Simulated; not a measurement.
Computed with DFT PBE, scalar-relativistic, plane waves, PAW. All cells share a 420 eV cutoff and Γ-centred k meshes spaced at most about 0.3 Å⁻¹ (about 0.25 or finer for metals, 2π included). Spin is collinear in cells that carry moments; the others ran without spin or lost their moments.

These are static total energies at zero pressure.

Task: Order these relaxed structures of Ta3RhN4 by energy, lowest first, with the energy over the lowest of them.
A.
(no moments)
```
CELL_PARAMETERS angstrom
3.19592 0.00000 0.00000
0.00000 4.38608 0.00000
0.00000 0.00000 6.12702
ATOMIC_POSITIONS crystal
Ta 0.50000 0.50000 0.25475
Ta 0.00000 0.00000 0.50000
Ta 0.50000 0.50000 0.74525
Rh 0.00000 0.00000 0.00000
N 0.00000 0.50000 0.50000
N 0.50000 0.00000 0.74800
N 0.00000 0.50000 0.00000
N 0.50000 0.00000 0.25200
```

B.
(parallel moments up to 0.2 μB)
```
CELL_PARAMETERS angstrom
3.53168 0.00000 0.00000
0.00000 3.53168 0.00000
0.00000 0.00000 7.96881
ATOMIC_POSITIONS crystal
Ta 0.00000 0.00000 0.00000
Ta 0.50000 0.50000 0.71303
Ta 0.50000 0.50000 0.28697
Rh 0.00000 0.00000 0.50000
N 0.00000 0.50000 0.83915
N 0.50000 0.00000 0.83915
N 0.00000 0.50000 0.16085
N 0.50000 0.00000 0.16085
```

Result: B (0 meV/atom), A (23 meV/atom). Forms: B P4/mmm; A Pmmm. Counting N atoms around Rh and Ta (those within 1.25 times the shortest such distance or 1.15 times the sum of covalent radii; the shortest distance is added where it is long for a bond; a slash parts the counts of unlike sites): B has Ta 4/8, Rh 8 from 3.2 Å; A has Ta 6, Rh 6. Both come from invented guesses. The lowest form computed isn't among them: it has space group P4/mmm (No. 123), 11.2 Å³/atom and lies 87 meV/atom below the best shown.

For metals, differences of a few meV/atom aren't resolved. These runs have no spin–orbit coupling, which can matter for Ta. Another magnetic order may lie lower. Cells relaxed within their symmetry can be saddle points. Some structure types and database cells were kept out of the candidates from the start, so a known form may be missing.
